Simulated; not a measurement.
**SiC₄, before and after**

The guess for SiC₄ was made by a generator: random cell by space group and Wyckoff sites (P4mm, No. 99). Lengths were set from tabulated atomic sizes, so they are only a guess.

start.xyz

```xyz
5
Lattice="4.3390 0.0000 0.0000 0.0000 4.3390 0.0000 0.0000 0.0000 4.3265" Properties=species:S:1:pos:R:3 pbc="T T T"
Si    2.1695    2.1695    3.0820
C     0.0000    2.1695    3.6487
C     2.1695    0.0000    3.6487
C     0.0000    2.1695    2.3987
C     2.1695    0.0000    2.3987
```

Computed with DFT PBE, scalar-relativistic, plane waves, PAW. Cutoff 420 eV, Gaussian smearing, Γ-centred meshes. Cell and atoms relax first on a coarse mesh and then on a finer one. In between, the cell is made exact in the group found at 0.06 Å. In metals the finer mesh still leaves noise of several meV/atom or more. The steps can't lower the symmetry of their start. No spin polarisation in the relaxation; trial moments died out in a coarse test.

end.xyz

```xyz
5
Lattice="3.1420 0.0000 0.0000 0.0000 3.1420 0.0000 0.0000 0.0000 3.9696" Properties=species:S:1:pos:R:3 pbc="T T T"
Si    1.5710    1.5710    0.0000
C     0.0000    1.5710    2.6964
C     1.5710    0.0000    2.6964
C     0.0000    1.5710    1.2732
C     1.5710    0.0000    1.2732
```

The symmetry goes from P4mm (No. 99) to P4/mmm (No. 123). The volume per atom shrinks by 51.9 %, from 16.3 to 7.8 Å³. The shortest distance goes from 1.25 Å (C–C) to 1.42 Å (C–C). The energy falls by about 0.71 eV/atom (the start's value is from the coarse mesh). The end is written in a standard setting, so origin, axes and order of atoms can differ from the start's.

| Quantity | Value |
| --- | --- |
| Volume per atom | 7.84 Å³ |
| Density | 3.23 g/cm³ |
| Formation energy | +1.83 eV/atom |
| Gap on the 12×12×10 mesh of the 5-atom cell | 0 eV (a metal) |

The zero of energy is the elements' standard structures at the same level; no fitted shifts are applied. The separate elements lie lower, so it is unstable against them.

The last run used Gaussian smearing of 0.10 eV. The reference form of C is held partly by dispersion forces, which this level lacks. Symmetry constrained the relaxation, so the result can be a saddle point. In all, the 4 runs took 2.7 min on 1 thread of Arm Neoverse V1, on a shared host. Another cell of SiC4 relaxed alike, in Pmna, lies 1.26 eV/atom lower, so this cell isn't the stable form at this level.
